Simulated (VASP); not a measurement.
# KI: self-consistent run

KI, molecule in box, 2 atoms in the cell. PBE; PAW potentials K_sv, I (PBE set).

The cell is changed on purpose: last atom moved by 0.04 Å along z.

What the run is for: forces.

## Input

INCAR:
```
SYSTEM = KI
ALGO = Normal
EDIFF = 1E-8
EFERMI = MIDGAP
ENCUT = 590
GGA = PE
GGA_COMPAT = .FALSE.
ISIF = 0
ISMEAR = 0
LASPH = .TRUE.
LCHARG = .FALSE.
LREAL = .FALSE.
LWAVE = .FALSE.
NBANDS = 28
NELM = 120
NELMDL = -8
PREC = Accurate
SIGMA = 0.03
```

KPOINTS:
```
k-points
0
Gamma
  1 1 1
```

POSCAR:
```
KI
1.0
    9.0000000000      0.0000000000      0.0000000000
    0.0000000000      9.0000000000      0.0000000000
    0.0000000000      0.0000000000     13.0000000000
K I
1 1
Direct
    0.5014444400      0.5023333300      0.3853906200
    0.5014444400      0.5023333300      0.6229170700
```

Commands:
```
cat potpaw_PBE.64/K_sv/POTCAR potpaw_PBE.64/I/POTCAR > POTCAR
mpirun -np 1 vasp_gam > vasp.out
```

## Result

- Gap on the mesh (eV): 2.374
- Fermi level (eV): -2.849

Levels at the zone centre (eV from the valence top there):

| 1 | 2 | 3 |
|---|---|---|
| 0.000 | 0.000 | 2.374 |

The largest force is 0.112 eV/A.

VASP 6.6.1 took 78 s on 1 core (AMD EPYC 9R45 (Zen 5)), a shared host.
